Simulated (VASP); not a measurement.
Ag: single point with PBEsol

Ag:

```
CELL_PARAMETERS angstrom
3.34836 1.93318 5.71031
-3.34836 1.93318 5.71031
0.00000 -3.86636 5.71031
ATOMIC_POSITIONS crystal
Ag 0.01019 0.65361 0.01019
Ag 0.01019 0.01019 0.65361
Ag 0.65361 0.01019 0.01019
Ag 0.98981 0.34639 0.98981
Ag 0.34639 0.98981 0.98981
Ag 0.98981 0.98981 0.34639
Ag 0.22118 0.63060 0.22118
Ag 0.22118 0.22118 0.63060
Ag 0.63060 0.22118 0.22118
Ag 0.77882 0.36940 0.77882
Ag 0.36940 0.77882 0.77882
Ag 0.77882 0.77882 0.36940
```

The cell was built by a generator and needn't be a form met in nature.

```json
{
  "Program": "VASP 6.6.1",
  "Task": "single point",
  "Functional": "PBEsol",
  "Potentials or basis": "VASP PAW PBE potentials, release 64 (Ag)",
  "Cutoff": "520 eV",
  "k mesh": "3 × 3 × 3",
  "Occupations": "gaussian, width 0.1 eV",
  "Spin": "no spin polarisation"
}
```

```
Pressure               : 43.7 GPa
Largest force          : 5.215 eV/Å
Band gap on the k mesh : none (metal or under the smearing width)
```

Forces in eV/Å, atoms in the order of the input:
```
Ag   2.059 -1.189 -0.414
Ag   0.000  2.378 -0.414
Ag  -2.059 -1.189 -0.414
Ag  -2.059  1.189  0.414
Ag   2.059  1.189  0.414
Ag   0.000 -2.378  0.414
Ag   4.412 -2.547  1.117
Ag   0.000  5.094  1.117
Ag  -4.412 -2.547  1.117
Ag  -4.412  2.547 -1.117
Ag   4.412  2.547 -1.117
Ag   0.000 -5.094 -1.117
```

Stress tensor (GPa, compression positive):
```
40.92  0.00  0.00
 0.00 40.92  0.00
 0.00  0.00 49.14
```

Levels at points of the mesh, in eV from the Fermi level:
| k point | band 64 | band 65 | band 66 | band 67 | band 68 | band 69 |
| --- | --- | --- | --- | --- | --- | --- |
| (0.00, 0.00, 0.00) | -1.40 | -1.21 | -1.21 | -1.01 | -1.01 | 0.14 |

Run time: 86 s on 1 thread of Intel(R) Xeon(R) 6975P-C (Granite Rapids) (shared host), peak memory 0.41 GiB.

Caveat: the k mesh is coarse (spacing up to 0.38 Å⁻¹), so the values aren't converged; the pressure on the cell as given is tens of GPa; the PAW data sets were made with another functional, which shifts forces and pressure a little.
